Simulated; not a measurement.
# LuN: how the settings move a relaxation

Question: which choices in the input matter for LuN?

Program: an electronic-structure code. Level of theory: reference: DFT, PBEsol, PAW with the program's default frozen-core files, scalar-relativistic; relaxation of cell and atoms. These are calculated values, not measurements.

### 1 The system as given

It takes space group Fm-3m (No. 225, cubic). The conventional cell has a = 4.766 Å, b = 4.766 Å, c = 4.766 Å, α = 90.00°, β = 90.00°, γ = 90.00°. Lu (site symmetry m-3m) has 6 N at 2.38 Å as nearest neighbours. N (site symmetry m-3m) is surrounded by 6 Lu at 2.38 Å.

As a file:

```
Lu N
1.0
     0.00000    2.38300    2.38300
     2.38300    0.00000    2.38300
     2.38300    2.38300    0.00000
Lu N
1 1
Direct
  0.00000 0.00000 0.00000
  0.50000 0.50000 0.50000
```

### 2 Reference

input.yaml

```yaml
crystal:
  lattice:
    - [0.0, 2.383, 2.383]
    - [2.383, 0.0, 2.383]
    - [2.383, 2.383, 0.0]
  atoms:
    - { symbol: Lu, position: [0.0, 0.0, 0.0] }
    - { symbol: "N", position: [0.5, 0.5, 0.5] }
kpoints:
  mp_grid: { grid: [12, 12, 12] }
scf:
  occupations: { method: fermi_dirac, width: 0.05 }
hamiltonian:
  xc: pbesol
  pseudopotentials: { kind: paw }
relax:
  f_tol: 0.002
  max_steps: 80
  cell: {}
output:
  forces: true
  stress: true
```

The run is started by

```console
> dft run input.yaml --threads 1 --pin off --max-ram 3072MiB --backend cpu --events-out ev --progress --plain --runs-dir out
```

### 3 Changing settings: mixing.algorithm anderson, mixing.beta 0.05

Edit input.yaml of step 2 so:

```diff
@@ -12,2 +12,3 @@
   occupations: { method: fermi_dirac, width: 0.05 }
+  mixing: { algorithm: anderson, beta: 0.05 }
 hamiltonian:
```

Q: Predict the outcome of this session. Wanted: for each run, ending; energy change; pressure; gap; force.

The runs gave:

```
                                           run     ending  energy change  pressure (GPa)  gap (eV)  force (eV/Å)  cycles  time
                                     reference  converged              0             0.0      0.00          0.00      45  16 s
1: mixing.algorithm anderson, mixing.beta 0.05  converged   0.0 meV/atom             0.0      0.00          0.00      74  20 s
```

What this shows: The changed mixing doesn't alter the result here (within 0.5 meV/atom). Cost: 74 SCF cycles against 45.

Timing: of two timed runs behind this (inputs of 2 atoms), the shorter needed 16 s of wall time and the longer 20 s, on one thread of Arm Neoverse V1. Of these: PBEsol relaxation, 16 s. The hosts were shared, and the program was a development build.
